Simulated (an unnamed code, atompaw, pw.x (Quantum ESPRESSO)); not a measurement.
**tantalum (Ta): does the PAW (atompaw) potential hold in the solid?**

```json
{
  "Element": "tantalum (Ta)",
  "Generator": "atompaw 4.2.0.5",
  "Type": "PAW",
  "Functional": "PBEsol",
  "Relativity": "scalar-relativistic",
  "Frozen core": "[Kr] 4d10 4f14",
  "Valence charge": "13",
  "Reference configuration": "5s2 5p6 5d3 6s2 6p0",
  "Partial waves": "5s (bound): rc 1.40 bohr; 6s (bound): rc 2.90 bohr; 5p (bound): rc 2.30 bohr; 6p (bound, empty): rc 2.90 bohr; 5d (bound): rc 2.90 bohr; 5d channel at 1.05 Ry: rc 2.90 bohr",
  "Local potential": "bessel scheme, radius 2.75 bohr",
  "Core correction": "smooth core density matched at 2.65 bohr",
  "Augmentation charge": "sinc compensation charge, radius 2.55 bohr; PAW radius 2.90 bohr; waves and projectors: custom polynom2 7 10 vanderbiltortho"
}
```

Atomic tests: cutoffs needed: 25 Ry and 50 Ry (the cutoffs (Ry, on a coarse ladder) from which the occupation-weighted sum of valence levels, in a spherical-Bessel basis at the reference potential, stays within 10 and 1 mRy of its value at 400 Ry); ghost test: no extra level below or beside the all-electron valence levels (s, p, d, f tested) (spherical-Bessel basis up to 400 Ry, 20 bohr box); lowest eigenvalue of the overlap operator: 0.40 (s channel).

Crystal test: bcc Ta in pw.x 7.5, no spin, 14³ k-points, Fermi–Dirac smearing 0.01 Ry, cutoffs 60/600 Ry. The reference is all-electron LAPW (unnamed code) with the same functional, mesh and smearing; V0 and B0 come from Birch–Murnaghan fits to the pressures at five volumes. Errors are pseudo minus all-electron; Δ is the rms difference of the E(V) curves that follow from these fits, minima aligned, over ±6 % about the mean V0. Mesh and smearing are coarse, so the numbers serve the comparison and aren't converged zero-temperature values; the lattice is a test structure that the element need not adopt.

All-electron: a0 = 3.282 Å (V0 = 17.68 Å³/atom), B0 = 206.9 GPa.

Question: How far does the potential miss the all-electron equation of state?

Answer: mean pressure error (GPa): +6.89; a0 (Å): 3.314; a0 error (%): +0.95; B0 error (%): +2.8; Δ (meV/atom): 23.9. The largest radius (2.90 bohr) exceeds half the bond length (2.68 bohr), so the spheres overlap, which is one possible source of error among others. This is a poor potential for the solid.

| V (Å³/atom) | P all-electron (GPa) | P pseudo (GPa) |
| --- | --- | --- |
| 16.673 | 13.61 | 22.53 |
| 17.112 | 7.22 | 14.91 |
| 17.551 | 1.56 | 8.27 |
| 17.990 | -3.46 | 2.44 |
| 18.429 | -7.90 | -2.68 |

Question: At the middle volume, how do free energy and pressure move when the wave cutoff is lowered (ecutrho held at 600 Ry)?

Answer:

```csv
cutoff (Ry),shift of F (meV/atom),shift of P (GPa)
27,+47.6,-0.37
36,+15.5,-0.45
48,+6.5,-0.31
```

The run at the middle volume (104 k-points, 8 iterations) took about 17 s on one core of a shared host (Intel(R) Xeon(R) 6975P-C, 192 threads, 378 GiB, load 57).
